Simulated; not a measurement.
These are results of DFT PBE, scalar-relativistic, plane waves, PAW, not measurements. Settings: cutoff 420 eV, Γ-centred meshes spaced at most about 0.3 Å⁻¹, and about 0.25 Å⁻¹ or finer for metals (2π included), Gaussian smearing. Collinear spin in cells that started with moments and kept them past the coarse steps, no spin elsewhere.

These are static total energies at zero pressure.

Two forms of SrFeTe2 were relaxed alike.

A. (site moments Fe 3.2 μB)

```cif
data_structure
_symmetry_space_group_name_H-M 'I4/mmm'
_symmetry_Int_Tables_number 139
_cell_length_a 6.2199
_cell_length_b 6.2199
_cell_length_c 6.9012
_cell_angle_alpha 90.000
_cell_angle_beta 90.000
_cell_angle_gamma 90.000
_cell_volume 266.99
loop_
_atom_site_label
_atom_site_type_symbol
_atom_site_symmetry_multiplicity
_atom_site_Wyckoff_symbol
_atom_site_fract_x
_atom_site_fract_y
_atom_site_fract_z
_atom_site_occupancy
Sr1 Sr 2 a 0.00000 0.00000 0.00000 1
Fe1 Fe 2 b 0.00000 0.00000 0.50000 1
Te1 Te 4 c 0.00000 0.50000 0.00000 1
```

B. (site moments Fe 3.4; Te 0.1 (×2) μB)

```cif
data_structure
_symmetry_space_group_name_H-M 'P-6m2'
_symmetry_Int_Tables_number 187
_cell_length_a 4.1646
_cell_length_b 4.1646
_cell_length_c 7.8656
_cell_angle_alpha 90.000
_cell_angle_beta 90.000
_cell_angle_gamma 120.000
_cell_volume 118.14
loop_
_atom_site_label
_atom_site_type_symbol
_atom_site_symmetry_multiplicity
_atom_site_Wyckoff_symbol
_atom_site_fract_x
_atom_site_fract_y
_atom_site_fract_z
_atom_site_occupancy
Sr1 Sr 1 b 0.00000 0.00000 0.50000 1
Fe1 Fe 1 c 0.33333 0.66667 0.00000 1
Te1 Te 2 i 0.66667 0.33333 0.21314 1
```

**Question.** Which would you expect to be lower, and how large is the difference?

**Answer.** B is lower, by 0.38 eV/atom. A has space group I4/mmm (No. 139), 33.4 Å³/atom and no gap on its mesh; B has space group P-6m2 (No. 187), 29.5 Å³/atom and no gap. Counting Te atoms around Fe and Sr (those within 1.25 times the shortest such distance or 1.15 times the sum of covalent radii), A has Sr 4, Fe 4 and B has Sr 6, Fe 6. The denser one is the lower, and pressure would at first widen the difference. In A, Sr has 4 Te at 3.11 Å and 2 Fe at 3.45 Å; Fe is surrounded by 4 Te at 3.11 Å and 2 Sr at 3.45 Å; Te is surrounded by 2 Fe at 3.11 Å, 2 Sr at 3.11 Å and 2 Te at 3.45 Å. In B, Sr has 6 Te at 3.30 Å; Fe is surrounded by 6 Te at 2.93 Å; Te has 3 Fe at 2.93 Å, 3 Sr at 3.30 Å and 1 Te at 3.35 Å. Both come from invented guesses. A third cell relaxed alike, in P-3m1, lies 180 meV/atom below the lower of the two.

Spin–orbit coupling, which can matter for Te, is left out. Another magnetic order may lie lower. Cells relaxed within their symmetry can be saddle points.

Time and hardware: 3 of the runs behind this (PBE cell relaxation; inputs of 4 atoms) needed 3.7 to 7.5 min of wall time each, on one thread of Arm Neoverse V2. Launch command: `dft run input.yaml --threads 1 --pin off --max-ram 2560MiB --backend cpu --events-out ev --progress --plain --runs-dir out`. The hosts were shared, so the times are rough. The program was a development build.
